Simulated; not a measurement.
**SrTlF3 (Pc) at 2 levels of theory**

One geometry, relaxed with PBE; plane waves with PAW potentials, scalar-relativistic. No spin polarisation. Gaps are the least over mesh and band path; pressure is positive in compression.

```yaml
crystal:
  lattice:
    - [4.81852, 0.00000, 0.00000]
    - [0.00000, 4.80452, 0.00000]
    - [-0.17548, 0.00000, 9.65926]
  atoms:
    - { symbol: Sr, position: [0.50676, 0.00047, 0.74613] }
    - { symbol: Sr, position: [0.50676, 0.99953, 0.24613] }
    - { symbol: Tl, position: [0.07694, 0.56239, 0.95846] }
    - { symbol: Tl, position: [0.07694, 0.43761, 0.45846] }
    - { symbol: F, position: [0.45875, 0.94879, 0.99903] }
    - { symbol: F, position: [0.45875, 0.05121, 0.49903] }
    - { symbol: F, position: [0.45364, 0.49723, 0.77123] }
    - { symbol: F, position: [0.45364, 0.50277, 0.27123] }
    - { symbol: F, position: [0.00190, 0.96357, 0.77489] }
    - { symbol: F, position: [0.00190, 0.03643, 0.27489] }
```

| level | cutoff (eV) | k mesh | gap (eV) | pressure (GPa) |
| --- | --- | --- | --- | --- |
| PBE | 420 | 6×6×4 | 4.48 | 0.0 |

Problem. What comes out on the same cell with r2SCAN?

Solution.
```json
{"level": "r2SCAN", "cutoff (eV)": "500", "k mesh": "6×6×4", "gap (eV)": "4.89", "pressure (GPa)": "-1.8"}
```

Spin-orbit coupling matters for the bands of heavy elements and is left out.

The cell was found from a structure generator's guess, not taken from experiment.

Wall time of the runs with 10 atoms in the input, where recorded: PBE cell relaxation, 36 s; PBE single point, 1.8 min; r2SCAN single point, 1.9 min. They ran on 4 threads of Intel Xeon Platinum 8488C (Sapphire Rapids). Launch command: `dft run input.yaml --threads 4 --pin off --max-ram 8192MiB --backend cpu --events-out ev --progress --plain --runs-dir out`. This isn't a like-for-like benchmark. The hosts were shared, so the times are rough. The program was a development build.
